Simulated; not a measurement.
# Stability checks on a candidate for BeF₂

It was reached by relaxing an invented guess, and it needn't be the stable form of this composition.

Theory: DFT PBE, scalar-relativistic, plane waves, PAW. Settings of the last relaxation (6-atom cell): 420 eV, 8×8×8 k points, Gaussian smearing of 0.02 eV, no spin polarisation.

```
Be F
1.0
    -2.40018    2.40018    3.56572
     2.40018   -2.40018    3.56572
     2.40018    2.40018   -3.56572
Be F
2 4
Direct
  0.00000 0.00000 0.00000
  0.75000 0.25000 0.50000
  0.77993 0.12500 0.15493
  0.37500 0.22007 0.34507
  0.97007 0.62500 0.84507
  0.87500 0.02993 0.65493
```

Formation energies are uncorrected and refer to the elements' standard structures at the same level (F₂ as a molecule).

Task: These tests were run: energy against the elements; random kick, then relaxation without symmetry; phonons on a 2×2×2 q mesh; elastic tensor. What do they show?

Result:

```tsv
test	result
energy against the elements	−3.256 eV/atom
random kick, then relaxation without symmetry	returns
phonons on a 2×2×2 q mesh	no imaginary mode on the mesh
elastic tensor	least eigenvalue 11 GPa
```

It fails none of these tests. Other phases of the system weren't compared here, so this isn't yet thermodynamic stability.

The kick test ran on a coarse mesh. The run for the phonons used an 8×8×8 k mesh. The run for the elastic tensor used an 8×8×8 k mesh.

Wall times, where recorded: PBE single point (6 atoms), 5.7 s; PBE cell relaxation (2 runs, 6 atoms), 62 s to 1.7 min each; PBE elastic-constant run (6 atoms), 18 min; PBE phonon run, 23 min. They ran on one thread of Arm Neoverse V1. Each time covers all that its run computed. The hosts were shared, and the program was a development build.
